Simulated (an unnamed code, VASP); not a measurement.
# Cross-check of SnO2 (rutile SnO2, size series) between VASP and the unnamed code, part 2 of 3

Aim: how closely do two programs agree when they are given the same cell, functional and k mesh? The cell is taken from a series of runs on this material, whose earlier steps may have relaxed, scaled, displaced or heated it; both programs get it as it stands.

VASP 6.6.1 and the unnamed code.

So far. Step 2 (VASP: single point, PBE, pair 1): The run ends at a pressure of 11.40 GPa, with forces up to 0.26 eV/Å.

**5. VASP: single point, PBE, pair 2**

Level of this step: PBE; plane waves and PAW (Sn_d, O) (VASP).

With cell and atoms fixed, the geometry can't cause a difference; cores, projectors, grids and the points listed under the comparison can. This pair takes another cell of the material, with 72 atoms against 48 for the pair before.

File INCAR:

```
SYSTEM = SnO2
PREC = Accurate
ENCUT = 600
EDIFF = 1E-06
NELM = 120
ISMEAR = 0
SIGMA = 0.01
LREAL = Auto
ALGO = Normal
GGA = PE
NBANDS = 368
LORBIT = 11
LWAVE = .FALSE.
LCHARG = .FALSE.
ISIF = 2
LASPH = .TRUE.
GGA_COMPAT = .FALSE.
EFERMI = MIDGAP
NCORE = 2
```

File POSCAR:

```
SnO2
1.0
    9.4740000000      0.0000000000      0.0000000000
    0.0000000000      9.4740000000      0.0000000000
    0.0000000000      0.0000000000      9.5580000000
Sn O
24 48
Direct
    0.0000000000      0.0000000000      0.0000000000
    0.2500000000      0.2500000000      0.1666666667
    0.0000000000      0.0000000000      0.3333333333
    0.2500000000      0.2500000000      0.5000000000
    0.0000000000      0.0000000000      0.6666666667
    0.2500000000      0.2500000000      0.8333333333
    0.0000000000      0.5000000000      0.0000000000
    0.2500000000      0.7500000000      0.1666666667
    0.0000000000      0.5000000000      0.3333333333
    0.2500000000      0.7500000000      0.5000000000
    0.0000000000      0.5000000000      0.6666666667
    0.2500000000      0.7500000000      0.8333333333
    0.5000000000      0.0000000000      0.0000000000
    0.7500000000      0.2500000000      0.1666666667
    0.5000000000      0.0000000000      0.3333333333
    0.7500000000      0.2500000000      0.5000000000
    0.5000000000      0.0000000000      0.6666666667
    0.7500000000      0.2500000000      0.8333333333
    0.5000000000      0.5000000000      0.0000000000
    0.7500000000      0.7500000000      0.1666666667
    0.5000000000      0.5000000000      0.3333333333
    0.7500000000      0.7500000000      0.5000000000
    0.5000000000      0.5000000000      0.6666666667
    0.7500000000      0.7500000000      0.8333333333
    0.1535000000      0.1535000000      0.0000000000
    0.3465000000      0.3465000000      0.0000000000
    0.0965000000      0.4035000000      0.1666666667
    0.4035000000      0.0965000000      0.1666666667
    0.1535000000      0.1535000000      0.3333333333
    0.3465000000      0.3465000000      0.3333333333
    0.0965000000      0.4035000000      0.5000000000
    0.4035000000      0.0965000000      0.5000000000
    0.1535000000      0.1535000000      0.6666666667
    0.3465000000      0.3465000000      0.6666666667
    0.0965000000      0.4035000000      0.8333333333
    0.4035000000      0.0965000000      0.8333333333
    0.1535000000      0.6535000000      0.0000000000
    0.3465000000      0.8465000000      0.0000000000
    0.0965000000      0.9035000000      0.1666666667
    0.4035000000      0.5965000000      0.1666666667
    0.1535000000      0.6535000000      0.3333333333
    0.3465000000      0.8465000000      0.3333333333
    0.0965000000      0.9035000000      0.5000000000
    0.4035000000      0.5965000000      0.5000000000
    0.1535000000      0.6535000000      0.6666666667
    0.3465000000      0.8465000000      0.6666666667
    0.0965000000      0.9035000000      0.8333333333
    0.4035000000      0.5965000000      0.8333333333
    0.6535000000      0.1535000000      0.0000000000
    0.8465000000      0.3465000000      0.0000000000
    0.5965000000      0.4035000000      0.1666666667
    0.9035000000      0.0965000000      0.1666666667
    0.6535000000      0.1535000000      0.3333333333
    0.8465000000      0.3465000000      0.3333333333
    0.5965000000      0.4035000000      0.5000000000
    0.9035000000      0.0965000000      0.5000000000
    0.6535000000      0.1535000000      0.6666666667
    0.8465000000      0.3465000000      0.6666666667
    0.5965000000      0.4035000000      0.8333333333
    0.9035000000      0.0965000000      0.8333333333
    0.6535000000      0.6535000000      0.0000000000
    0.8465000000      0.8465000000      0.0000000000
    0.5965000000      0.9035000000      0.1666666667
    0.9035000000      0.5965000000      0.1666666667
    0.6535000000      0.6535000000      0.3333333333
    0.8465000000      0.8465000000      0.3333333333
    0.5965000000      0.9035000000      0.5000000000
    0.9035000000      0.5965000000      0.5000000000
    0.6535000000      0.6535000000      0.6666666667
    0.8465000000      0.8465000000      0.6666666667
    0.5965000000      0.9035000000      0.8333333333
    0.9035000000      0.5965000000      0.8333333333
```

File KPOINTS:

```
Automatic mesh
0
Gamma
1 1 1
0 0 0
```

The projector-augmented-wave data sets are Sn_d and O (PBE family, release 64).

Run with:

```
mpirun -np 8 vasp_gam
```

Numbers of over 12 decimals in the logs are rounded to 6 here.

The log of the run:

```text
[banner, memory and clock lines left out]
running    8 mpi-ranks, on    1 nodes
[...]
LDA part: xc-table for (Slater+PW92), standard interpolation
 POSCAR, INCAR and KPOINTS ok, starting setup
[...]
entering main loop
       N       E                     dE             d eps       ncg     rms          rms(c)
DAV:   1     0.190522089279E+05    0.19052E+05   -0.26689E+05   792   0.334E+03
DAV:   2     0.476582685605E+04   -0.14286E+05   -0.13663E+05   736   0.102E+03
DAV:   3     0.227101560428E+03   -0.45387E+04   -0.42167E+04   832   0.405E+02
DAV:   4    -0.478566696529E+03   -0.70567E+03   -0.68645E+03   840   0.170E+02
[...]
DAV:  13    -0.444986569201E+03    0.53098E-04   -0.38988E-04  1104   0.931E-02    0.150E-02
DAV:  14    -0.444986565765E+03    0.34362E-05   -0.67149E-05  1008   0.242E-02    0.740E-03
DAV:  15    -0.444986565652E+03    0.11279E-06   -0.31380E-06   624   0.518E-03
   1 F= -.44498657E+03 E0= -.44498657E+03  d E =0.000000E+00
```

Parts of OUTCAR (step 5):

```text
 POSITION                                       TOTAL-FORCE (eV/Angst)
 -----------------------------------------------------------------------------------
      0.00000      0.00000      0.00000         0.000000     -0.000000     -0.000000
      2.36850      2.36850      1.59300         0.000000     -0.000000     -0.000000
      0.00000      0.00000      3.18600         0.000000     -0.000000      0.000000
      2.36850      2.36850      4.77900         0.000000     -0.000000      0.000000
      0.00000      0.00000      6.37200         0.000000     -0.000000     -0.000000
      2.36850      2.36850      7.96500         0.000000     -0.000000      0.000000
      0.00000      4.73700      0.00000         0.000000     -0.000000     -0.000000
      2.36850      7.10550      1.59300         0.000000     -0.000000      0.000000
      0.00000      4.73700      3.18600         0.000000     -0.000000     -0.000000
      2.36850      7.10550      4.77900         0.000000     -0.000000     -0.000000
      0.00000      4.73700      6.37200         0.000000     -0.000000      0.000000
      2.36850      7.10550      7.96500         0.000000     -0.000000     -0.000000
      4.73700      0.00000      0.00000         0.000000     -0.000000     -0.000000
      7.10550      2.36850      1.59300         0.000000     -0.000000      0.000000
[...]
-----------------------------------------------------------------------------------
    total drift:                               -0.000000      0.000000      0.000000

  FREE ENERGIE OF THE ION-ELECTRON SYSTEM (eV)
  ---------------------------------------------------
  free  energy   TOTEN  =      -444.9865656522 eV

  energy  without entropy=     -444.9865656522  energy(sigma->0) =     -444.98656565
```

The run ends at a pressure of 11.33 GPa, with forces up to 0.27 eV/Å.

**6. The unnamed code: single point, PBE, pair 2**

The same cell, functional and mesh now go to the unnamed code, which takes its cutoff from its data sets.

The cell is taken from a series of runs on this material, whose earlier steps may have relaxed, scaled, displaced or heated it; both programs get it as it stands.

File input.yaml:

```yaml
crystal:
  lattice:
    - [9.474, 0.0, 0.0]
    - [0.0, 9.474, 0.0]
    - [0.0, 0.0, 9.558]
  atoms:
    - { symbol: Sn, position: [0.0, 0.0, 0.0] }
    - { symbol: Sn, position: [0.25, 0.25, 0.16667] }
    - { symbol: O, position: [0.1535, 0.1535, 0.0] }
    - { symbol: O, position: [0.3465, 0.3465, 0.0] }
    - { symbol: O, position: [0.0965, 0.4035, 0.16667] }
    - { symbol: O, position: [0.4035, 0.0965, 0.16667] }
    - { symbol: Sn, position: [0.0, 0.0, 0.33333] }
    - { symbol: Sn, position: [0.25, 0.25, 0.5] }
    - { symbol: O, position: [0.1535, 0.1535, 0.33333] }
    - { symbol: O, position: [0.3465, 0.3465, 0.33333] }
    - { symbol: O, position: [0.0965, 0.4035, 0.5] }
    - { symbol: O, position: [0.4035, 0.0965, 0.5] }
    - { symbol: Sn, position: [0.0, 0.0, 0.66667] }
    - { symbol: Sn, position: [0.25, 0.25, 0.83333] }
    - { symbol: O, position: [0.1535, 0.1535, 0.66667] }
    - { symbol: O, position: [0.3465, 0.3465, 0.66667] }
    - { symbol: O, position: [0.0965, 0.4035, 0.83333] }
    - { symbol: O, position: [0.4035, 0.0965, 0.83333] }
    - { symbol: Sn, position: [0.0, 0.5, 0.0] }
    - { symbol: Sn, position: [0.25, 0.75, 0.16667] }
    - { symbol: O, position: [0.1535, 0.6535, 0.0] }
    - { symbol: O, position: [0.3465, 0.8465, 0.0] }
    - { symbol: O, position: [0.0965, 0.9035, 0.16667] }
    - { symbol: O, position: [0.4035, 0.5965, 0.16667] }
    - { symbol: Sn, position: [0.0, 0.5, 0.33333] }
    - { symbol: Sn, position: [0.25, 0.75, 0.5] }
    - { symbol: O, position: [0.1535, 0.6535, 0.33333] }
    - { symbol: O, position: [0.3465, 0.8465, 0.33333] }
    - { symbol: O, position: [0.0965, 0.9035, 0.5] }
    - { symbol: O, position: [0.4035, 0.5965, 0.5] }
    - { symbol: Sn, position: [0.0, 0.5, 0.66667] }
    - { symbol: Sn, position: [0.25, 0.75, 0.83333] }
    - { symbol: O, position: [0.1535, 0.6535, 0.66667] }
    - { symbol: O, position: [0.3465, 0.8465, 0.66667] }
    - { symbol: O, position: [0.0965, 0.9035, 0.83333] }
    - { symbol: O, position: [0.4035, 0.5965, 0.83333] }
    - { symbol: Sn, position: [0.5, 0.0, 0.0] }
    - { symbol: Sn, position: [0.75, 0.25, 0.16667] }
    - { symbol: O, position: [0.6535, 0.1535, 0.0] }
    - { symbol: O, position: [0.8465, 0.3465, 0.0] }
    - { symbol: O, position: [0.5965, 0.4035, 0.16667] }
    - { symbol: O, position: [0.9035, 0.0965, 0.16667] }
    - { symbol: Sn, position: [0.5, 0.0, 0.33333] }
    - { symbol: Sn, position: [0.75, 0.25, 0.5] }
    - { symbol: O, position: [0.6535, 0.1535, 0.33333] }
    - { symbol: O, position: [0.8465, 0.3465, 0.33333] }
    - { symbol: O, position: [0.5965, 0.4035, 0.5] }
    - { symbol: O, position: [0.9035, 0.0965, 0.5] }
    - { symbol: Sn, position: [0.5, 0.0, 0.66667] }
    - { symbol: Sn, position: [0.75, 0.25, 0.83333] }
    - { symbol: O, position: [0.6535, 0.1535, 0.66667] }
    - { symbol: O, position: [0.8465, 0.3465, 0.66667] }
    - { symbol: O, position: [0.5965, 0.4035, 0.83333] }
    - { symbol: O, position: [0.9035, 0.0965, 0.83333] }
    - { symbol: Sn, position: [0.5, 0.5, 0.0] }
    - { symbol: Sn, position: [0.75, 0.75, 0.16667] }
    - { symbol: O, position: [0.6535, 0.6535, 0.0] }
    - { symbol: O, position: [0.8465, 0.8465, 0.0] }
    - { symbol: O, position: [0.5965, 0.9035, 0.16667] }
    - { symbol: O, position: [0.9035, 0.5965, 0.16667] }
    - { symbol: Sn, position: [0.5, 0.5, 0.33333] }
    - { symbol: Sn, position: [0.75, 0.75, 0.5] }
    - { symbol: O, position: [0.6535, 0.6535, 0.33333] }
    - { symbol: O, position: [0.8465, 0.8465, 0.33333] }
    - { symbol: O, position: [0.5965, 0.9035, 0.5] }
    - { symbol: O, position: [0.9035, 0.5965, 0.5] }
    - { symbol: Sn, position: [0.5, 0.5, 0.66667] }
    - { symbol: Sn, position: [0.75, 0.75, 0.83333] }
    - { symbol: O, position: [0.6535, 0.6535, 0.66667] }
    - { symbol: O, position: [0.8465, 0.8465, 0.66667] }
    - { symbol: O, position: [0.5965, 0.9035, 0.83333] }
    - { symbol: O, position: [0.9035, 0.5965, 0.83333] }
kpoints:
  mp_grid: { grid: [1, 1, 1] }
hamiltonian:
  xc: pbe
scf:
  occupations: { method: fixed }
output:
  forces: true
  stress: true
  populations: true
  dos:
    method: { smearing: { sigma: 0.08 } }
    de: 0.1
    projected: { site_lists: { O: [O], Sn: [Sn] } }
  eigenvalues: true
  write_density: true
  write_potential: true
  volumetric_format: npy
```

Run with:

```
dft run input.yaml --threads 8 --pin off --max-ram 15872MiB --backend cpu --events-out ev --progress --plain --runs-dir out
```

The log of the run:

```text
Warning: the atoms were moved onto the symmetric positions of the space group found under crystal.symmetry.tolerance 1.0e-5 (fractional; no operation is sought that the atoms, as they stand in a round, miss by more than twice it, and no atom is moved by as much as it), and the run uses the moved positions. Before a round's move an operation carried an atom to 6.37e-5 Å from where it should land, the largest such dist [...]
[...]
Crystal: 72 atoms, lattice volume = 857.894 Å³
[...]
P = ⅓ Tr σ = 10.8936 GPa (108.936 kbar)
--- Band table (eV) ---
  k-point 0: bands = [... 308 lower, 8.9207, 8.9207, 8.9207, 9.5553, 10.8280, 14.0042, 14.0042, 14.0042, ... 68 higher]
--- Löwdin populations: 72 sites ---
  site symbol       q [e]
     0     Sn     12.2391
     1     Sn     12.2391
     2      O      6.8141
     3      O      6.8141
     4      O      6.8141
     5      O      6.8141
     6     Sn     12.2391
     7     Sn     12.2391
[...]
68      O      6.8141
    69      O      6.8141
    70      O      6.8141
    71      O      6.8141
  spilling = 0.005100 (of n_electrons = 624.000000)
```

The job ended after 7.8 s (8 threads of Arm Neoverse V1, shared host).

**7. Side by side**

Compared:

```tsv
quantity	unnamed code	VASP	difference
pressure (GPa)	10.89	11.33	-0.43
gap on the k mesh (eV)	1.273	1.264	+0.009
```

Forces on 7 of the 72 atoms, those with the largest forces and the largest differences (eV/Å; atoms numbered as in POSCAR):

```tsv
atom	unnamed code x, y, z	VASP x, y, z
O25	-0.178, -0.178, 0.000	-0.191, -0.191, 0.000
O26	0.178, 0.178, 0.000	0.191, 0.191, 0.000
O27	0.178, -0.178, 0.000	0.191, -0.191, 0.000
O28	-0.178, 0.178, 0.000	-0.191, 0.191, 0.000
O29	-0.178, -0.178, 0.000	-0.191, -0.191, 0.000
O30	0.178, 0.178, 0.000	0.191, 0.191, 0.000
O31	0.178, -0.178, 0.000	0.191, -0.191, 0.000
```

The forces differ by 8.8 meV/Å r.m.s., which is 6.9 % of the r.m.s. force of 0.127 eV/Å (both taken over all components). A gap on the mesh is an upper bound, since the band edges may lie between its points.

[end of part 2 of 3]

[Lines on the potential files, build, host, timing and source positions are cut from VASP's logs without a mark.]

[Logs are printed without paths, hosts, clocks, repeated set-up lines and the standing remarks that a program may print on its own settings, such as how far it seeks lower states.]

[Hosts, paths, dates, database ids (printed as entryN), source tags and the programs' standing remarks are cut or masked in the printed files.]

[VASP runs that did not converge can be left out without a line of their own.]
